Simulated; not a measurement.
input.yaml

```yaml
crystal:
  lattice:
    - [3.6832889818, 0.0, 0.0]
    - [-1.8416444909, 3.1898218277, 0.0]
    - [0.0, 0.0, 12.3315335278]
  atoms:
    - { symbol: Bi, position: [0.0, 1.0, 1.0] }
    - { symbol: Bi, position: [0.0, 1.0, 0.5] }
    - { symbol: Bi, position: [0.3333333333, 0.6666666667, 0.25] }
    - { symbol: Bi, position: [0.6666666667, 0.3333333333, 0.75] }
hamiltonian:
  xc: revpbe
  pseudopotentials:
    kind: paw
    paw:
      Bi: "pseudopotentials/Bi.paw"
basis:
  ecutwfc: 420
  fft_grid_basis: typed
kpoints:
  mp_grid: { grid: [12, 12, 3], shift: [0, 0, 0] }
magnetization:
  spin_polarized: false
scf:
  occupations: { method: fermi_dirac, width: 0.1 }
  lower_state_search: "off"
output:
  stress: true
  write_density: true
  write_potential: true
  elf: true
  volumetric_format: npy
```

and its output:

```
Engine: dft, aarch64-unknown-linux-gnu
Pseudopotentials: kind: paw
Pseudopotential: Bi, paw, valence charge 15, recommended cutoff 420 eV (normal) 
Functional definition: revPBE
  parameter kappa = 1.245
  parameter beta = 0.06672455060314922
  exchange = pbe_x(kappa = kappa, mu = beta*pi^2/3)
  correlation = pbe_c(beta = beta)
Crystal: 4 atoms, lattice volume = 144.884 Å³
Basis set: ecut = 420 eV, 2837 PW (Γ)
Bands: 36, of which v1, the nominal top of the filled ones, is band 30 counted from 1 (29 counted from 0)
Symmetry: 24 space group operations
Space group: P63/mmc (ITA 194), of the structure as read, at distance tolerance 5.3e-5 Å
k-points: 38 of 432
Non-local potential: Bi, projectors of the file, l = 0: 2, l = 1: 2, l = 2: 2, l = 3: 2
PAW form: soft (Blöchl's): semilocal exchange-correlation on the pseudo side does not see the compensation charge
PAW frozen core: Bi, regenerated for the run's functional, and the local potential with it (the file was generated under x = pbe(κ = 0.804, μ = 0.2195149727645171), c = pbe(β = 0.06672455060314922))
PAW one-centre angular grid: Bi, 590 points (default); XC on 64 Gauss nodes
Initial density: superposition of atomic densities (neutral atoms: chi_scale 0, normalization atom), corrected by the library's trained network
Initial wavefunctions: pseudopotential atomic-orbital guess
Functional: x = revpbe(κ = 1.245, μ = 0.2195149727645171), c = pbe(β = 0.06672455060314922)
SCF iter   1: F=—  HF=-49629.708132 eV  |F-HF|=—  |Δ(HF+E_count)|=         —  Δρ=1.99e-3  dr2=5.03e-3  ethr=1.77e-3  ⟨swp⟩=7.0  Hψ=5936  notcnv=0
SCF iter   2: F=—  HF=-49629.706711 eV  |F-HF|=—  |Δ(HF+E_count)|=   1.42e-3  Δρ=9.11e-4  dr2=1.14e-3  ethr=8.38e-6  ⟨swp⟩=2.0  Hψ=2782  notcnv=0
SCF iter   3: F=—  HF=-49629.707234 eV  |F-HF|=—  |Δ(HF+E_count)|=   5.24e-4  Δρ=3.36e-4  dr2=1.84e-4  ethr=1.90e-6  ⟨swp⟩=3.0  Hψ=2555  notcnv=0
SCF iter   4: F=—  HF=-49629.707336 eV  |F-HF|=—  |Δ(HF+E_count)|=   1.01e-4  Δρ=6.69e-5  dr2=6.74e-6  ethr=3.07e-7  ⟨swp⟩=3.0  Hψ=2801  notcnv=0
SCF iter   5: F=—  HF=-49629.707329 eV  |F-HF|=—  |Δ(HF+E_count)|=   6.29e-6  Δρ=1.43e-5  dr2=2.37e-7  ethr=1.12e-8  ⟨swp⟩=2.0  Hψ=2489  notcnv=0
SCF iter   6: F=-49629.707330 eV  HF=-49629.707330 eV  |F-HF|=2.99e-9  |Δ(HF+E_count)|=   1.45e-7  Δρ=4.39e-6  dr2=2.24e-8  ethr=1.67e-10  ⟨swp⟩=10.7  Hψ=9899  notcnv=0
SCF 1 converged in 6 iterations: F = -49629.707330 eV  dr2 = 2.24e-8
SCF converged after 6 iterations
Free energy (F): -49629.707330 eV
Harris-Foulkes:  -49629.707330 eV  (|F-HF|=2.99e-9)
Internal energy: -49629.609609 eV  (E = F + TS)
E sigma→0 (E₀):  -49629.658469 eV
Entropy (-TS):   -0.097720 eV (-24.430 meV/atom)
Fermi energy:    9.615334 eV
--- Per-component energies (eV) ---
  E_band       = -455.344667
  E_kinetic    = 1199.143442
  E_local      = -6048.405954  (includes V_loc(G=0)·N_el)
  E_nonlocal   = 2239.412052
  E_hartree    = 1934.396872
  E_xc         = -602.045080
  E_vxc        = -571.229267  (∫ρ·V_xc dr)
  E_paw        = -42696.312312  (= ΣΔE_a)
  E_vpaw       = -1143.048805  (= ΣTr[D̂ρ^β])
  E_aug_tail   = -0.001678  (compensation charges beyond the density's cutoff)
  E_ewald      = -5655.961172
  E_core_change = 0.164221  (= ΣΔE_core)
  E_smearing   = -0.097720  (= −TS)
  E_closure    = 0.000000  (closes the sum)
  Σ components = -49629.707330   (vs F -49629.707330, Δ=0.00e0)
--- Stress (GPa, compression-positive) ---
       -4.447582      -0.000000      -0.000000
        0.000000      -4.447582       0.000000
       -0.000000       0.000000      -3.944729
  P = ⅓ Tr σ = -4.2800 GPa (-42.800 kbar)
--- Band table (eV; the first three rows and the last of 38) ---
  k-point 0: bands = ["-13.4759", "-13.4759", "-13.4747", "-13.4724", "-13.4724", "-13.4711", "-13.4681", "-13.4681", "-13.4652", "-13.4652", "-13.4628", "-13.4601", "-13.4364", "-13.4364", "-13.4190", "-13.4190", "-13.4094", "-13.4094", "-13.3912", "-13.3912", "-3.0418", "-2.2536", "-2.2479", "-1.0406", "5.1500", "8.3611", "8.3660", "12.5685", "12.5685", "13.0938", "13.0938", "13.1053", "13.1053", "13.3763", "13.7276", "13.7276"]
  k-point 1: bands = ["-13.4746", "-13.4746", "-13.4739", "-13.4725", "-13.4725", "-13.4722", "-13.4684", "-13.4684", "-13.4667", "-13.4667", "-13.4619", "-13.4606", "-13.4333", "-13.4333", "-13.4258", "-13.4258", "-13.4022", "-13.4022", "-13.3942", "-13.3942", "-2.9490", "-2.6772", "-1.7301", "-1.2500", "5.5865", "6.7415", "10.2655", "12.2226", "12.6355", "12.6355", "12.8245", "12.8245", "13.3982", "13.3982", "13.6357", "13.6357"]
  k-point 2: bands = ["-13.4766", "-13.4761", "-13.4732", "-13.4710", "-13.4708", "-13.4669", "-13.4663", "-13.4633", "-13.4631", "-13.4614", "-13.4596", "-13.4549", "-13.4388", "-13.4378", "-13.4192", "-13.4191", "-13.4106", "-13.4097", "-13.3942", "-13.3909", "-2.9527", "-2.1707", "-2.1650", "-0.9749", "5.2579", "8.3964", "8.4021", "11.5926", "12.2408", "12.2581", "12.2738", "12.8994", "12.9014", "12.9016", "13.3195", "13.7128"]
  k-point 37: bands = ["-13.4779", "-13.4779", "-13.4653", "-13.4551", "-13.4482", "-13.4482", "-13.4340", "-13.4340", "-13.4303", "-13.4301", "-13.4301", "-13.4248", "-13.4212", "-13.4212", "-13.4186", "-13.4186", "-13.3934", "-13.3917", "-13.3917", "-13.3886", "-0.2793", "-0.2631", "-0.2631", "-0.2547", "6.4288", "6.4288", "6.6734", "7.1876", "7.2309", "7.2309", "7.9762", "7.9762", "9.9471", "10.6128", "10.6128", "11.1034"]
```

Run time: the revPBE equation of state behind this (4 atoms in its input) took 7.5 s of wall time on 2 threads (processor not recorded). The program was a development build.
